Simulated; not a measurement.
An input:

```yaml
crystal:
  lattice:
    - [2.3258944849, 0.0, 0.0]
    - [-1.1629472424, 2.0142837105, 0.0]
    - [0.0, 0.0, 3.749426735]
  atoms:
    - { symbol: Co, position: [0.3333333333, 0.6666666667, 0.25] }
    - { symbol: Co, position: [0.6666666667, 0.3333333333, 0.75] }
hamiltonian:
  xc: r2scan
  pseudopotentials:
    kind: paw
    paw:
      Co: "pseudopotentials/Co.paw"
basis:
  ecutwfc: 500
  fft_grid_basis: typed
kpoints:
  mp_grid: { grid: [24, 24, 13], shift: [0, 0, 0] }
magnetization:
  spin_polarized: false
scf:
  occupations: { method: fermi_dirac, width: 0.1 }
output:
  stress: true
```

Terminal output

```
Engine: dft, x86_64-unknown-linux-gnu
Pseudopotentials: kind: paw
Pseudopotential: Co, paw, valence charge 17, recommended cutoff 500 eV (meta_gga) 
Functional definition: r2SCAN
  parameter k0 = 0.174
  parameter k1 = 0.065
  parameter a1 = 4.9479
  exchange = r2scan_x(k0 = k0, k1 = k1, a1 = a1)
  correlation = r2scan_c
Crystal: 2 atoms, lattice volume = 17.566 Å³
Basis set: ecut = 500 eV, 451 PW (Γ), exchange–correlation on 72×72×120 points (64 copies of the dense FFT grid, shifted against one another)
Bands: 21, of which v1, the nominal top of the filled ones, is band 17 counted from 1 (16 counted from 0)
Symmetry: 24 space group operations
Space group: P63/mmc (ITA 194), of the structure as read, at distance tolerance 2.6e-5 Å
k-points: 427 of 7488
Non-local potential: Co, projectors of the file, l = 0: 3, l = 1: 2, l = 2: 3, l = 3: 1
PAW form: soft (Blöchl's): semilocal exchange-correlation on the pseudo side does not see the compensation charge
PAW frozen core: Co, regenerated for the run's functional (the file was generated under x = pbe(κ = 0.804, μ = 0.2195149727645171), c = pbe(β = 0.06672455060314922))
PAW one-centre angular grid: Co, 590 points (default); XC on 160 Gauss nodes
Initial density: superposition of atomic densities (neutral atoms: chi_scale 0, normalization atom), corrected by the library's trained network
Initial wavefunctions: pseudopotential atomic-orbital guess
Functional: x = r2scan, c = r2scan; τ floored in thin density (d = 2e-4 eV/Å³)
SCF iter   1: F=—  HF=-10261.674764 eV  |F-HF|=—  |Δ(HF+E_count)|=         —  Δρ=7.55e-3  dr2=1.99e-3  dr2_τ=8.17e-2  ethr=1.77e-3  ⟨swp⟩=4.6  Hψ=33424  notcnv=0
SCF iter   2: F=—  HF=-10261.801809 eV  |F-HF|=—  |Δ(HF+E_count)|=   1.27e-1  Δρ=1.34e-2  dr2=1.39e-2  dr2_τ=2.71e-4  ethr=5.85e-6  ⟨swp⟩=2.0  Hψ=21352  notcnv=0
SCF iter   3: F=—  HF=-10261.805691 eV  |F-HF|=—  |Δ(HF+E_count)|=   3.88e-3  Δρ=6.95e-3  dr2=4.28e-3  dr2_τ=1.55e-4  ethr=5.85e-6  ⟨swp⟩=2.5  Hψ=18431  notcnv=0
SCF iter   4: F=—  HF=-10261.806609 eV  |F-HF|=—  |Δ(HF+E_count)|=   9.18e-4  Δρ=4.57e-3  dr2=1.84e-3  dr2_τ=1.36e-5  ethr=5.85e-6  ⟨swp⟩=2.0  Hψ=13004  notcnv=0
SCF iter   5: F=—  HF=-10261.806318 eV  |F-HF|=—  |Δ(HF+E_count)|=   2.91e-4  Δρ=8.05e-4  dr2=5.70e-5  dr2_τ=1.09e-6  ethr=5.41e-6  ⟨swp⟩=2.4  Hψ=13120  notcnv=0
SCF iter   6: F=—  HF=-10261.806332 eV  |F-HF|=—  |Δ(HF+E_count)|=   1.40e-5  Δρ=8.98e-5  dr2=8.68e-7  dr2_τ=1.63e-7  ethr=1.68e-7  ⟨swp⟩=2.0  Hψ=15272  notcnv=0
SCF iter   7: F=—  HF=-10261.806333 eV  |F-HF|=—  |Δ(HF+E_count)|=   2.42e-7  Δρ=1.34e-4  dr2=1.81e-6  dr2_τ=8.67e-9  ethr=2.55e-9  ⟨swp⟩=2.4  Hψ=13487  notcnv=0
SCF iter   8: F=—  HF=-10261.806333 eV  |F-HF|=—  |Δ(HF+E_count)|=   1.34e-7  Δρ=9.91e-5  dr2=9.64e-7  dr2_τ=4.64e-9  ethr=2.55e-9  ⟨swp⟩=1.0  Hψ=8967  notcnv=0
SCF iter   9: F=-10261.806332 eV  HF=-10261.806332 eV  |F-HF|=1.33e-8  |Δ(HF+E_count)|=   1.51e-7  Δρ=1.52e-5  dr2=2.27e-8  dr2_τ=1.09e-10  ethr=2.94e-10  ⟨swp⟩=3.6  Hψ=39149  notcnv=0
SCF 1 converged in 9 iterations: F = -10261.806332 eV  dr2 = 2.27e-8
SCF converged after 9 iterations
Free energy (F): -10261.806332 eV
Harris-Foulkes:  -10261.806332 eV  (|F-HF|=1.33e-8)
Internal energy: -10261.667344 eV  (E = F + TS)
E sigma→0 (E₀):  -10261.736838 eV
Entropy (-TS):   -0.138989 eV (-69.494 meV/atom)
Fermi energy:    23.860897 eV
--- Per-component energies (eV) ---
  E_band       = -370.718481
  E_kinetic    = 924.716689
  E_local      = -5056.443268  (includes V_loc(G=0)·N_el)
  E_nonlocal   = 912.577116
  E_hartree    = 2153.155358
  E_xc         = -320.376858
  E_vxc        = -467.496977  (∫ρ·V_xc dr)
  E_paw        = -3049.504243  (= ΣΔE_a)
  E_vpaw       = -1020.308647  (= ΣTr[D̂ρ^β])
  E_aug_tail   = 0.000070  (compensation charges beyond the density's cutoff)
  E_vtau       = 29.911600  (kinetic-family band-sum trace: ∫τ·v_τ [+ j·A + Jᵃ·Aᵃ] dr)
  E_ewald      = -5825.201795
  E_core_change = -0.590412  (= ΣΔE_core)
  E_smearing   = -0.138989  (= −TS)
  E_closure    = -0.000000  (closes the sum)
  Σ components = -10261.806332   (vs F -10261.806332, Δ=0.00e0)
--- Stress (GPa, compression-positive) ---
       48.149395       0.000000      -0.000000
        0.000000      48.149395      -0.000000
       -0.000000      -0.000000      49.076328
  P = ⅓ Tr σ = 48.4584 GPa (484.584 kbar)
```

Cost: the r2SCAN equation of state behind this (2 atoms in its input) took 30 s on one thread (processor not recorded). The program was a development build.
